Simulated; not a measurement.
The cell is Y₃GaN₄, ordered on the wurtzite lattice (Pm) with 8 atoms a cell; cell and atoms were relaxed with r2SCAN. Space group Pm (No. 6), monoclinic; conventional cell a = 5.062 Å, b = 3.781 Å, c = 6.660 Å, β = 90.0°, 15.94 Å³ an atom. Ga is surrounded by 4 N at 1.93–2.17 Å; Y is surrounded by 5 N at 2.29–2.70 Å; Y is surrounded by 5 N at 2.20–2.72 Å; Y is surrounded by 5 N at 2.19–2.70 Å; N is surrounded by 1 Ga at 1.93 Å and 3 Y at 2.19–2.20 Å; N is surrounded by 5 Y at 2.25–2.70 Å; N is surrounded by 2 Ga at 2.17 Å and 3 Y at 2.35–2.72 Å; N is surrounded by 1 Ga at 2.02 Å and 4 Y at 2.29–2.70 Å.

```cif
data_structure
_symmetry_space_group_name_H-M 'Pm'
_symmetry_Int_Tables_number 6
_cell_length_a 5.0625
_cell_length_b 3.7812
_cell_length_c 6.6604
_cell_angle_alpha 90.000
_cell_angle_beta 90.033
_cell_angle_gamma 90.000
_cell_volume 127.50
loop_
_atom_site_label
_atom_site_type_symbol
_atom_site_symmetry_multiplicity
_atom_site_Wyckoff_symbol
_atom_site_fract_x
_atom_site_fract_y
_atom_site_fract_z
_atom_site_occupancy
Ga1 Ga 1 a 0.01193 0.00000 0.34227 1
Y1 Y 1 b 0.04202 0.50000 0.83430 1
Y2 Y 1 b 0.54311 0.50000 0.17525 1
Y3 Y 1 a 0.54132 0.00000 0.65198 1
N1 N 1 a 0.63132 0.00000 0.33055 1
N2 N 1 b 0.57570 0.50000 0.83383 1
N3 N 1 b 0.07944 0.50000 0.18935 1
N4 N 1 a 0.07514 0.00000 0.64246 1
```

The questions ask for values computed with an electronic-structure code on this geometry. The cell comes from a prototype generator: it can be a known phase or a hypothetical one. No magnetic order is allowed.

Problem. What gap does r2SCAN give, and where are the band edges?

Solution. The r2SCAN gap is direct at Γ: 1.52 eV.

Problem. How does the gap change from r2SCAN to PBE+SOC (6×8×4)?

Solution. With PBE+SOC the gap is 1.19 eV and direct, at k = (0, 0, -0.003). Spin-orbit coupling itself accounts for 0.000 eV. The gap differs by -0.33 eV from r2SCAN's.

Problem. What does PBE0 give for the gap (4×4×2 mesh)?

Solution. The PBE0 gap is direct at Γ: 2.84 eV. The gap differs by +1.32 eV from r2SCAN's.

Problem. Order these levels by the gap that they give, smallest first.
A. PBE
B. PBE0
C. HSE06
D. r2SCAN

Solution. A (1.19 eV), D (1.52 eV), C (2.17 eV), B (2.84 eV).

Only the levels marked +SOC include spin-orbit coupling.

Coordinates of k points refer to the reciprocal vectors of the primitive cell of the runs.

The meshes of the hybrids are coarse, so their gaps aren't converged to the digits shown.

Time and hardware: 7 timed runs behind this (inputs of 8 atoms) needed 21 s to 1.8 min of wall time each (median 82 s), on 4 threads of Arm Neoverse V1. For example: PBE band structure, 21 s; r2SCAN single point, 28 s; r2SCAN relaxation, 75 s; PBE relaxation, 82 s; PBE0 single point, 1.8 min; HSE06 single point, 1.8 min. Launch command: `dft run input.yaml --threads 4 --pin off --max-ram 6451MiB --backend cpu --events-out ev --progress --plain --runs-dir out`. Each time covers all that its run computed. The hosts were shared with other jobs. The program was a development build.
